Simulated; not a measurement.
## From NdAs to NdSb

Level of theory: DFT PBE, scalar-relativistic, plane waves, PAW, and for the lanthanide a 4f-in-core norm-conserving potential. All cells share a 660 eV cutoff and Γ-centred k meshes spaced at most about 0.3 Å⁻¹ (about 0.25 or finer for metals, 2π included). No spin polarisation.

Energies over the elements count from the elements' standard structures at the same level, with no fitted energy shifts.

NdAs in the rock salt type (Fm-3m (No. 225); COD) has a = 6.028 Å, 27.38 Å³/atom, shortest distance 3.01 Å (Nd–As), formation energy -1.53 eV/atom, no gap on its mesh:

```xyz
2
Lattice="0.0000 3.0141 3.0141 3.0141 0.0000 3.0141 3.0141 3.0141 0.0000" Properties=species:S:1:pos:R:3 pbc="T T T"
Nd    3.0141    3.0141    3.0141
As    0.0000    0.0000    0.0000
```

Question: Predict cell, gap and energy of NdSb in the same type.

Answer: NdSb (COD) has a = 6.385 Å, 32.54 Å³/atom, shortest distance 3.19 Å (Nd–Sb), formation energy -1.20 eV/atom, no gap on its mesh. The volume per atom changes by +18.8 % and the formation energy by +0.32 eV/atom (from unrounded values). The covalent radius goes from 1.19 Å (As) to 1.39 Å (Sb), a change of +0.20 Å, and the nearest contact of that site goes from 3.01 Å (As–Nd) to 3.19 Å (Sb–Nd); the electronegativity goes from 2.18 to 2.05.

```
Nd Sb
1.0
     0.00000    3.19267    3.19267
     3.19267    0.00000    3.19267
     3.19267    3.19267    0.00000
Nd Sb
1 1
Direct
  0.00000 0.00000 0.00000
  0.50000 0.50000 0.50000
```

Spin–orbit coupling, which can matter for Sb, is left out. The reference form of As is held partly by dispersion forces, which this level lacks. A negative formation energy doesn't yet make a cell stable against other compositions. Some candidate types were left out of the draw beforehand, so a known form may be missing.

The lanthanide is trivalent by construction, without f bands, f moments or other valences. The reference runs of the other elements, and any phases without the lanthanide, used 420 eV, which shifts energies against them by under 10 meV/atom. The lanthanide's reference is the lowest of its hcp, dhcp and fcc cells.
